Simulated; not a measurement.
Input

```yaml
crystal:
  lattice:
    - [0.0, 3.1856932344, 3.1856932344]
    - [3.1856932344, 0.0, 3.1856932344]
    - [3.1856932344, 3.1856932344, 0.0]
  atoms:
    - { symbol: Zr, position: [0.125, 0.125, 0.125] }
    - { symbol: Zr, position: [0.875, 0.875, 0.875] }
hamiltonian:
  xc: pbe
  pseudopotentials:
    kind: paw
    paw:
      Zr: "pseudopotentials/Zr.paw"
basis:
  ecutwfc: 420
  fft_grid_basis: typed
kpoints:
  mp_grid: { grid: [10, 10, 10], shift: [0, 0, 0] }
magnetization:
  spin_polarized: false
scf:
  occupations: { method: fermi_dirac, width: 0.1 }
  lower_state_search: "off"
output:
  stress: true
```

and its output:

```
Engine: dft, x86_64-unknown-linux-gnu
Pseudopotentials: kind: paw
Pseudopotential: Zr, paw, valence charge 12, recommended cutoff 420 eV (normal) 
Functional definition: PBE
  parameter kappa = 0.804
  parameter beta = 0.06672455060314922
  exchange = pbe_x(kappa = kappa, mu = beta*pi^2/3)
  correlation = pbe_c(beta = beta)
Crystal: 2 atoms, lattice volume = 64.661 Å³
Basis set: ecut = 420 eV, 1243 PW (Γ)
Bands: 16, of which v1, the nominal top of the filled ones, is band 12 counted from 1 (11 counted from 0)
Symmetry: 48 space group operations
Space group: Fd-3m (ITA 227), of the structure as read, at distance tolerance 4.0e-5 Å
k-points: 47 of 1000
Non-local potential: Zr, projectors of the file, l = 0: 3, l = 1: 2, l = 2: 2, l = 3: 2
PAW form: soft (Blöchl's): semilocal exchange-correlation on the pseudo side does not see the compensation charge
PAW one-centre angular grid: Zr, 590 points (default); XC on 64 Gauss nodes
Initial density: superposition of atomic densities (neutral atoms: chi_scale 0, normalization atom), corrected by the library's trained network
Initial wavefunctions: pseudopotential atomic-orbital guess
Functional: x = pbe(κ = 0.804, μ = 0.2195149727645171), c = pbe(β = 0.06672455060314922)
SCF iter   1: F=—  HF=-8362.935595 eV  |F-HF|=—  |Δ(HF+E_count)|=         —  Δρ=7.31e-3  dr2=2.84e-2  ethr=1.77e-3  ⟨swp⟩=4.5  Hψ=3188  notcnv=0
SCF iter   2: F=—  HF=-8362.935618 eV  |F-HF|=—  |Δ(HF+E_count)|=   2.26e-5  Δρ=4.09e-3  dr2=9.48e-3  ethr=1.18e-4  ⟨swp⟩=1.0  Hψ=1129  notcnv=0
SCF iter   3: F=—  HF=-8362.935734 eV  |F-HF|=—  |Δ(HF+E_count)|=   1.16e-4  Δρ=5.17e-4  dr2=2.33e-4  ethr=3.95e-5  ⟨swp⟩=2.0  Hψ=940  notcnv=0
SCF iter   4: F=—  HF=-8362.935725 eV  |F-HF|=—  |Δ(HF+E_count)|=   8.85e-6  Δρ=1.53e-4  dr2=1.10e-5  ethr=9.71e-7  ⟨swp⟩=2.5  Hψ=1377  notcnv=0
SCF iter   5: F=—  HF=-8362.935732 eV  |F-HF|=—  |Δ(HF+E_count)|=   6.76e-6  Δρ=5.28e-5  dr2=2.70e-6  ethr=4.60e-8  ⟨swp⟩=2.0  Hψ=1304  notcnv=0
SCF iter   6: F=-8362.935733 eV  HF=-8362.935733 eV  |F-HF|=5.64e-8  |Δ(HF+E_count)|=   1.09e-6  Δρ=1.08e-5  dr2=6.31e-8  ethr=4.17e-10  ⟨swp⟩=3.0  Hψ=3038  notcnv=0
SCF 1 converged in 6 iterations: F = -8362.935733 eV  dr2 = 6.31e-8
SCF converged after 6 iterations
Free energy (F): -8362.935733 eV
Harris-Foulkes:  -8362.935733 eV  (|F-HF|=5.64e-8)
Internal energy: -8362.766088 eV  (E = F + TS)
E sigma→0 (E₀):  -8362.850911 eV
Entropy (-TS):   -0.169645 eV (-84.822 meV/atom)
Fermi energy:    8.838764 eV
--- Per-component energies (eV) ---
  E_band       = -312.155863
  E_kinetic    = 664.908770
  E_local      = -1820.650910  (includes V_loc(G=0)·N_el)
  E_nonlocal   = 167.488460
  E_hartree    = 608.225161
  E_xc         = -319.627890
  E_vxc        = -377.124024  (∫ρ·V_xc dr)
  E_paw        = -5909.992183  (= ΣΔE_a)
  E_vpaw       = -163.227335  (= ΣTr[D̂ρ^β])
  E_aug_tail   = 0.000052  (compensation charges beyond the density's cutoff)
  E_ewald      = -1753.117548
  E_smearing   = -0.169645  (= −TS)
  E_closure    = -0.000000  (closes the sum)
  Σ components = -8362.935733   (vs F -8362.935733, Δ=0.00e0)
--- Stress (GPa, compression-positive) ---
       -1.236570       0.000000       0.000000
        0.000000      -1.236570      -0.000000
        0.000000      -0.000000      -1.236570
  P = ⅓ Tr σ = -1.2366 GPa (-12.366 kbar)
```

Cost: the PBE equation of state behind this (2 atoms in its input) needed 3.2 s of wall time on one thread (processor not recorded). The program was a development build.
